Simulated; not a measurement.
In YbS (rock salt type) the Yb atom of the primitive cell, with all its periodic images, is moved by 0.02 Å along x.

```yaml
crystal:
  lattice:
    - [0.00000, 2.84000, 2.84000]
    - [2.84000, 0.00000, 2.84000]
    - [2.84000, 2.84000, 0.00000]
  atoms:
    - { symbol: Yb, position: [0.99648, 0.00352, 0.00352] }
    - { symbol: S, position: [0.50000, 0.50000, 0.50000] }
```
Lattice in Å, positions in fractions of it.

Computed with PBE, all-electron LAPW, point nucleus.

k-mesh 8×8×8 Γ-centred; Fermi–Dirac smearing of 0.1 eV; no spin polarisation; no spin–orbit coupling.

What force results, and what does it mean for the zone-centre vibration?

The force on it along the displacement is -0.0748 eV/Å, a force constant of 3.74 eV/Å². The cell stands under a pressure of -2.9 GPa, which shifts the constant from its value at the relaxed volume. With the reduced mass of 27.05 u the zone-centre optical mode lies at 194 cm⁻¹ (5.81 THz) in this finite-step estimate.

```json
{"atom": "Yb1", "Fx (eV/Å)": "-0.0748", "Fy (eV/Å)": "0.0000", "Fz (eV/Å)": "0.0000"}
{"atom": "S2", "Fx (eV/Å)": "0.0748", "Fy (eV/Å)": "0.0000", "Fz (eV/Å)": "0.0000"}
```

The k-mesh is modest, so these values aren't fully converged in k.
